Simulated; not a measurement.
## Eigenvalues along a path: Ga2Pt

```
CELL_PARAMETERS angstrom
0.00000 2.96106 2.96106
2.96106 0.00000 2.96106
2.96106 2.96106 0.00000
ATOMIC_POSITIONS crystal
Ga 0.25000 0.25000 0.25000
Ga 0.75000 0.75000 0.75000
Pt 0.00000 0.00000 0.00000
```

The cell comes from a relaxation on PAW files under the same functional, begun from a database entry that needn't be the ground state.

All numbers are PBEsol results (scalar-relativistic) from the program, with a Γ-centred 11×11×11 k mesh, Fermi–Dirac smearing of 0.05 eV, no spin polarisation. Methods: LAPW: all electrons, basis error target 0.5 meV/atom.

Spin–orbit coupling is left out, which matters for the heavy atoms.

Path points, in fractions of the reciprocal vectors: Γ (0.000, 0.000, 0.000), X (0.500, 0.000, 0.500), U (0.625, 0.250, 0.625), K (0.375, 0.375, 0.750), L (0.500, 0.500, 0.500), W (0.500, 0.250, 0.750). The distance column jumps between branches of the path. Levels in eV from the Fermi level; bands 25 to 49, counted from the lowest band of the run. The gap is zero, the pressure 0.04 GPa.

```
# k(1/Å) point b25 b26 b27 b28 b29 b30 b31 b32 b33 b34 b35 b36 b37 b38 b39 b40 b41 b42 b43 b44 b45 b46 b47 b48 b49
0.000 Γ -14.95 -14.95 -14.85 -14.85 -14.85 -14.67 -14.67 -14.67 -14.54 -14.54 -11.08 -4.98 -4.98 -4.98 -3.26 -3.26 0.15 5.23 5.23 5.23 5.24 5.24 5.24 6.23 6.23
0.152 - -14.95 -14.94 -14.85 -14.84 -14.84 -14.68 -14.68 -14.67 -14.55 -14.54 -10.98 -5.10 -4.94 -4.94 -3.31 -3.25 0.31 3.85 3.85 4.41 5.38 5.83 6.21 6.21 6.85
0.303 - -14.94 -14.91 -14.86 -14.83 -14.83 -14.69 -14.69 -14.67 -14.59 -14.54 -10.69 -5.40 -4.83 -4.83 -3.46 -3.22 0.69 2.53 2.53 2.80 5.20 5.81 6.63 6.63 8.35
0.455 - -14.93 -14.88 -14.86 -14.82 -14.82 -14.70 -14.70 -14.67 -14.64 -14.54 -10.21 -5.76 -4.65 -4.65 -3.71 -3.18 1.05 1.14 1.31 1.31 4.72 6.57 7.24 7.24 9.94
0.606 - -14.92 -14.89 -14.81 -14.80 -14.80 -14.72 -14.71 -14.71 -14.66 -14.54 -9.55 -6.10 -4.38 -4.38 -4.08 -3.14 -0.57 0.22 0.22 1.51 4.43 7.63 8.05 8.05 11.54
0.758 - -14.91 -14.91 -14.78 -14.78 -14.78 -14.76 -14.72 -14.72 -14.65 -14.54 -8.72 -6.36 -4.64 -4.04 -4.04 -3.10 -1.85 -0.73 -0.73 1.76 4.29 8.89 9.01 9.01 11.37
0.909 - -14.92 -14.91 -14.81 -14.77 -14.77 -14.73 -14.73 -14.73 -14.65 -14.54 -7.75 -6.52 -5.49 -3.67 -3.67 -3.07 -2.59 -1.47 -1.47 1.90 4.23 9.97 9.97 10.09 11.24
1.061 X -14.92 -14.90 -14.83 -14.77 -14.77 -14.74 -14.74 -14.72 -14.65 -14.54 -6.93 -6.58 -6.30 -3.47 -3.47 -3.06 -2.81 -1.80 -1.80 1.95 4.22 10.48 10.48 10.64 11.19
1.115 - -14.92 -14.90 -14.83 -14.77 -14.77 -14.74 -14.74 -14.72 -14.65 -14.54 -6.93 -6.58 -6.29 -3.47 -3.46 -3.08 -2.87 -1.79 -1.77 1.99 4.25 10.22 10.29 10.74 11.48
1.168 - -14.92 -14.90 -14.83 -14.77 -14.77 -14.74 -14.74 -14.72 -14.65 -14.55 -6.93 -6.60 -6.25 -3.48 -3.42 -3.13 -3.01 -1.79 -1.67 2.09 4.36 9.79 9.96 10.84 11.99
1.222 - -14.91 -14.90 -14.83 -14.77 -14.76 -14.74 -14.74 -14.72 -14.65 -14.55 -6.92 -6.63 -6.18 -3.50 -3.37 -3.21 -3.20 -1.79 -1.53 2.24 4.55 9.35 9.57 10.89 12.05
1.275 - -14.91 -14.89 -14.83 -14.76 -14.76 -14.75 -14.74 -14.71 -14.66 -14.56 -6.91 -6.69 -6.08 -3.53 -3.44 -3.29 -3.28 -1.81 -1.35 2.40 4.83 8.92 9.14 10.92 11.51
1.329 - -14.90 -14.88 -14.84 -14.76 -14.76 -14.76 -14.75 -14.71 -14.66 -14.58 -6.90 -6.78 -5.94 -3.67 -3.56 -3.36 -3.18 -1.84 -1.14 2.55 5.20 8.53 8.69 10.91 11.01
1.382 - -14.89 -14.87 -14.84 -14.77 -14.76 -14.75 -14.75 -14.70 -14.67 -14.59 -6.90 -6.88 -5.78 -3.87 -3.60 -3.43 -3.06 -1.90 -0.90 2.68 5.64 8.15 8.23 10.54 10.87
1.436 U -14.88 -14.86 -14.84 -14.78 -14.75 -14.75 -14.75 -14.69 -14.68 -14.61 -7.06 -6.86 -5.60 -4.02 -3.65 -3.50 -2.91 -1.96 -0.65 2.80 6.15 7.76 7.80 10.12 10.79
2.086 K -14.88 -14.86 -14.84 -14.78 -14.75 -14.75 -14.75 -14.69 -14.68 -14.61 -7.06 -6.86 -5.60 -4.02 -3.65 -3.50 -2.91 -1.96 -0.65 2.80 6.15 7.76 7.80 10.12 10.79
2.247 - -14.86 -14.84 -14.82 -14.80 -14.77 -14.74 -14.73 -14.70 -14.66 -14.66 -7.76 -6.74 -5.07 -4.08 -3.83 -3.64 -2.36 -2.20 0.20 3.08 6.41 6.92 7.73 9.29 10.23
2.407 - -14.87 -14.84 -14.79 -14.78 -14.77 -14.75 -14.73 -14.72 -14.70 -14.63 -8.61 -6.55 -4.82 -4.06 -3.68 -3.45 -2.34 -1.63 1.16 3.39 5.15 6.26 7.82 9.31 9.47
2.568 - -14.89 -14.85 -14.81 -14.80 -14.78 -14.74 -14.72 -14.68 -14.68 -14.60 -9.43 -6.26 -4.75 -4.32 -3.63 -3.14 -1.64 -0.78 2.20 3.80 4.01 5.80 7.33 8.28 8.35
2.729 - -14.91 -14.86 -14.86 -14.82 -14.81 -14.71 -14.70 -14.68 -14.63 -14.57 -10.12 -5.89 -4.76 -4.57 -3.53 -3.22 -0.17 0.08 3.12 3.27 4.36 5.51 6.97 7.38 7.39
2.890 - -14.93 -14.91 -14.85 -14.83 -14.83 -14.69 -14.69 -14.67 -14.58 -14.55 -10.65 -5.48 -4.85 -4.79 -3.40 -3.26 0.52 1.58 2.96 4.27 5.05 5.35 6.66 6.69 6.69
3.050 - -14.94 -14.94 -14.85 -14.84 -14.84 -14.68 -14.68 -14.67 -14.55 -14.54 -10.97 -5.12 -4.94 -4.93 -3.30 -3.26 0.31 3.47 3.85 5.00 5.27 5.73 6.24 6.28 6.38
3.211 Γ -14.95 -14.95 -14.85 -14.85 -14.85 -14.67 -14.67 -14.67 -14.54 -14.54 -11.08 -4.98 -4.98 -4.98 -3.26 -3.26 0.15 5.23 5.23 5.23 5.24 5.24 5.24 6.23 6.23
3.342 - -14.94 -14.94 -14.85 -14.84 -14.84 -14.68 -14.68 -14.67 -14.54 -14.54 -11.00 -5.08 -4.95 -4.95 -3.27 -3.27 0.26 3.70 4.51 4.51 5.79 5.79 5.91 6.38 6.38
3.474 - -14.93 -14.93 -14.85 -14.84 -14.84 -14.68 -14.68 -14.68 -14.56 -14.56 -10.79 -5.35 -4.86 -4.86 -3.31 -3.31 0.42 2.32 3.78 3.78 5.52 5.83 5.83 6.93 7.04
3.605 - -14.90 -14.90 -14.85 -14.83 -14.83 -14.69 -14.69 -14.68 -14.58 -14.58 -10.44 -5.70 -4.74 -4.74 -3.34 -3.34 -0.18 1.93 3.06 3.06 5.05 5.71 5.71 7.36 7.91
3.736 - -14.87 -14.87 -14.85 -14.81 -14.81 -14.70 -14.70 -14.69 -14.62 -14.62 -9.97 -6.09 -4.63 -4.63 -3.33 -3.33 -1.34 2.29 2.40 2.40 4.64 5.59 5.59 7.96 8.86
3.867 - -14.83 -14.83 -14.83 -14.80 -14.80 -14.72 -14.72 -14.71 -14.66 -14.66 -9.43 -6.49 -4.55 -4.55 -3.27 -3.27 -2.39 1.83 1.83 2.68 4.34 5.50 5.50 8.80 9.83
3.999 - -14.82 -14.79 -14.79 -14.78 -14.78 -14.74 -14.74 -14.74 -14.70 -14.70 -8.90 -6.87 -4.51 -4.51 -3.19 -3.19 -3.10 1.45 1.45 2.93 4.16 5.45 5.45 9.91 10.70
4.130 L -14.81 -14.77 -14.77 -14.75 -14.75 -14.75 -14.75 -14.75 -14.73 -14.73 -8.63 -7.08 -4.50 -4.50 -3.35 -3.15 -3.15 1.31 1.31 3.01 4.11 5.43 5.43 10.93 11.11
4.237 - -14.81 -14.78 -14.77 -14.77 -14.77 -14.74 -14.74 -14.74 -14.72 -14.72 -8.57 -7.07 -4.53 -4.48 -3.39 -3.17 -3.15 0.93 1.20 3.02 4.42 5.58 5.66 10.43 10.76
4.344 - -14.82 -14.80 -14.79 -14.79 -14.77 -14.74 -14.74 -14.73 -14.70 -14.70 -8.42 -7.03 -4.59 -4.39 -3.51 -3.18 -3.13 0.14 0.89 3.12 4.79 6.21 6.24 9.60 10.25
4.451 - -14.83 -14.81 -14.81 -14.80 -14.77 -14.74 -14.74 -14.71 -14.68 -14.68 -8.16 -6.97 -4.69 -4.27 -3.75 -3.19 -3.08 -0.68 0.44 3.41 4.91 6.98 7.19 8.98 9.57
4.559 - -14.84 -14.83 -14.83 -14.80 -14.76 -14.75 -14.73 -14.70 -14.67 -14.67 -7.81 -6.91 -4.79 -4.26 -3.93 -3.19 -3.01 -1.41 -0.04 3.83 4.94 7.74 7.78 8.85 9.13
4.666 - -14.85 -14.84 -14.84 -14.81 -14.76 -14.75 -14.73 -14.69 -14.66 -14.66 -7.41 -6.86 -4.88 -4.66 -3.77 -3.17 -2.92 -2.02 -0.47 4.31 4.94 7.53 8.16 8.57 10.20
4.773 - -14.85 -14.85 -14.85 -14.81 -14.75 -14.75 -14.73 -14.69 -14.65 -14.65 -7.01 -6.82 -5.10 -4.93 -3.56 -3.11 -2.84 -2.50 -0.78 4.74 4.94 7.32 7.61 9.21 11.34
4.880 W -14.85 -14.85 -14.85 -14.81 -14.75 -14.75 -14.73 -14.69 -14.65 -14.65 -6.80 -6.80 -5.33 -4.96 -3.46 -2.97 -2.80 -2.80 -0.89 4.94 4.94 7.24 7.37 9.48 11.99
4.956 - -14.86 -14.86 -14.85 -14.80 -14.75 -14.75 -14.74 -14.68 -14.67 -14.62 -6.84 -6.76 -5.49 -4.76 -3.46 -2.97 -2.96 -2.62 -0.91 4.25 5.68 6.55 8.14 9.50 11.94
5.032 - -14.88 -14.87 -14.84 -14.79 -14.76 -14.74 -14.74 -14.68 -14.68 -14.60 -6.87 -6.72 -5.72 -4.43 -3.46 -3.11 -2.97 -2.44 -0.99 3.62 5.87 6.48 9.02 9.57 11.82
5.108 - -14.89 -14.88 -14.84 -14.77 -14.76 -14.75 -14.74 -14.70 -14.67 -14.58 -6.89 -6.68 -5.92 -4.07 -3.46 -3.23 -2.97 -2.25 -1.11 3.07 5.30 7.32 9.69 9.95 11.63
5.183 - -14.90 -14.89 -14.83 -14.76 -14.76 -14.76 -14.74 -14.71 -14.66 -14.57 -6.91 -6.64 -6.09 -3.70 -3.47 -3.33 -2.97 -2.08 -1.28 2.61 4.83 8.19 9.86 10.92 11.39
5.259 - -14.91 -14.90 -14.83 -14.77 -14.76 -14.75 -14.74 -14.72 -14.65 -14.55 -6.93 -6.61 -6.21 -3.47 -3.41 -3.35 -2.96 -1.94 -1.49 2.25 4.49 9.07 10.06 11.12 11.91
5.335 - -14.92 -14.90 -14.83 -14.77 -14.77 -14.74 -14.74 -14.72 -14.65 -14.55 -6.93 -6.59 -6.28 -3.47 -3.45 -3.11 -2.90 -1.83 -1.70 2.03 4.29 9.92 10.29 10.85 11.61
5.411 X -14.92 -14.90 -14.83 -14.77 -14.77 -14.74 -14.74 -14.72 -14.65 -14.54 -6.93 -6.58 -6.30 -3.47 -3.47 -3.06 -2.81 -1.80 -1.80 1.95 4.22 10.48 10.48 10.64 11.19
```

The run behind this (3 atoms in its input) took 90 s of wall time on one thread of Arm Neoverse V1, with a peak memory of 0.63 GiB. The command was `dft run input.yaml --threads 1 --pin off --max-ram 3072MiB --backend cpu --events-out ev --progress --plain --runs-dir out`. The host was shared, and the program was a development build.
